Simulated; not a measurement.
input.yaml

```yaml
crystal:
  lattice:
    - [2.4364957224, -3.9734085422, 0.0]
    - [2.4364957224, 3.9734085422, 0.0]
    - [0.0, 0.0, 4.6811933838]
  atoms:
    - { symbol: Ga, position: [0.8425682565, 0.1574317435, 0.0838959414] }
    - { symbol: Ga, position: [0.6574317435, 0.3425682565, 0.5838959414] }
    - { symbol: Ga, position: [0.1574317435, 0.8425682565, 0.9161040586] }
    - { symbol: Ga, position: [0.3425682565, 0.6574317435, 0.4161040586] }
hamiltonian:
  xc: blyp
  pseudopotentials:
    kind: paw
    paw:
      Ga: "pseudopotentials/Ga.paw"
basis:
  ecutwfc: 420
  fft_grid_basis: typed
kpoints:
  mp_grid: { grid: [10, 10, 9], shift: [0, 0, 0] }
magnetization:
  spin_polarized: false
scf:
  occupations: { method: fermi_dirac, width: 0.1 }
```

and its output:

```
Engine: dft, x86_64-unknown-linux-gnu
Pseudopotentials: kind: paw
Pseudopotential: Ga, paw, valence charge 13, recommended cutoff 420 eV (normal) 
Functional definition: BLYP
  parameter beta = 0.0042
  parameter a = 0.04918
  parameter b = 0.132
  parameter c = 0.2533
  parameter d = 0.349
  exchange = b88_x(beta = beta)
  correlation = lyp_c(a = a, b = b, c = c, d = d)
Crystal: 4 atoms, lattice volume = 90.639 Å³
Basis set: ecut = 420 eV, 1747 PW (Γ), exchange–correlation on 64×64×64 points (8 copies of the dense FFT grid, shifted against one another)
Bands: 30, of which v1, the nominal top of the filled ones, is band 26 counted from 1 (25 counted from 0)
Symmetry: 8 space group operations
Space group: Cmce (ITA 64), of the structure as read, at distance tolerance 4.5e-5 Å
k-points: 155 of 900
Non-local potential: Ga, projectors of the file, l = 0: 2, l = 1: 2, l = 2: 3, l = 3: 1
PAW form: soft (Blöchl's): semilocal exchange-correlation on the pseudo side does not see the compensation charge
PAW frozen core: Ga, regenerated for the run's functional, and the local potential with it (the file was generated under x = pbe(κ = 0.804, μ = 0.2195149727645171), c = pbe(β = 0.06672455060314922))
PAW one-centre angular grid: Ga, 590 points (default); XC on 64 Gauss nodes
Initial density: superposition of atomic densities (neutral atoms: chi_scale 0, normalization atom), corrected by the library's trained network
Initial wavefunctions: pseudopotential atomic-orbital guess
Functional: x = b88, c = lyp
SCF iter   1: F=—  HF=-15171.463042 eV  |F-HF|=—  |Δ(HF+E_count)|=         —  Δρ=7.66e-3  dr2=3.78e-2  ethr=1.77e-3  ⟨swp⟩=5.8  Hψ=17250  notcnv=0
SCF iter   2: F=—  HF=-15171.450064 eV  |F-HF|=—  |Δ(HF+E_count)|=   1.30e-2  Δρ=8.96e-4  dr2=5.55e-4  ethr=7.26e-5  ⟨swp⟩=2.2  Hψ=7550  notcnv=0
SCF iter   3: F=—  HF=-15171.451143 eV  |F-HF|=—  |Δ(HF+E_count)|=   1.08e-3  Δρ=9.41e-4  dr2=4.80e-4  ethr=1.07e-6  ⟨swp⟩=2.0  Hψ=8792  notcnv=0
SCF iter   4: F=—  HF=-15171.450752 eV  |F-HF|=—  |Δ(HF+E_count)|=   3.91e-4  Δρ=3.19e-4  dr2=6.30e-5  ethr=9.23e-7  ⟨swp⟩=2.0  Hψ=8696  notcnv=0
SCF iter   5: F=—  HF=-15171.450694 eV  |F-HF|=—  |Δ(HF+E_count)|=   5.75e-5  Δρ=5.62e-5  dr2=4.17e-6  ethr=1.21e-7  ⟨swp⟩=2.0  Hψ=8689  notcnv=0
SCF iter   6: F=-15171.450694 eV  HF=-15171.450694 eV  |F-HF|=1.17e-7  |Δ(HF+E_count)|=   4.32e-7  Δρ=1.09e-5  dr2=7.13e-8  ethr=1.92e-10  ⟨swp⟩=1.7  Hψ=14329  notcnv=0
SCF 1 converged in 6 iterations: F = -15171.450694 eV  dr2 = 7.13e-8
SCF converged after 6 iterations
Free energy (F): -15171.450694 eV
Harris-Foulkes:  -15171.450694 eV  (|F-HF|=1.17e-7)
Internal energy: -15171.408326 eV  (E = F + TS)
E sigma→0 (E₀):  -15171.429510 eV
Entropy (-TS):   -0.042367 eV (-10.592 meV/atom)
Fermi energy:    7.676448 eV
--- Per-component energies (eV) ---
  E_band       = -244.007501
  E_kinetic    = 459.050033
  E_local      = -7973.874313  (includes V_loc(G=0)·N_el)
  E_nonlocal   = 1669.213530
  E_hartree    = 3721.830706
  E_xc         = -272.558436
  E_vxc        = -225.008878  (∫ρ·V_xc dr)
  E_paw        = -7985.060771  (= ΣΔE_a)
  E_vpaw       = -1617.032458  (= ΣTr[D̂ρ^β])
  E_aug_tail   = -0.000495  (compensation charges beyond the density's cutoff)
  E_ewald      = -4790.073126
  E_core_change = 0.064545  (= ΣΔE_core)
  E_smearing   = -0.042367  (= −TS)
  E_closure    = 0.000000  (closes the sum)
  Σ components = -15171.450694   (vs F -15171.450694, Δ=0.00e0)
```

Run time: the run behind this (4 atoms in its input) took 21 s of wall time on one thread (processor not recorded). The program was a development build.
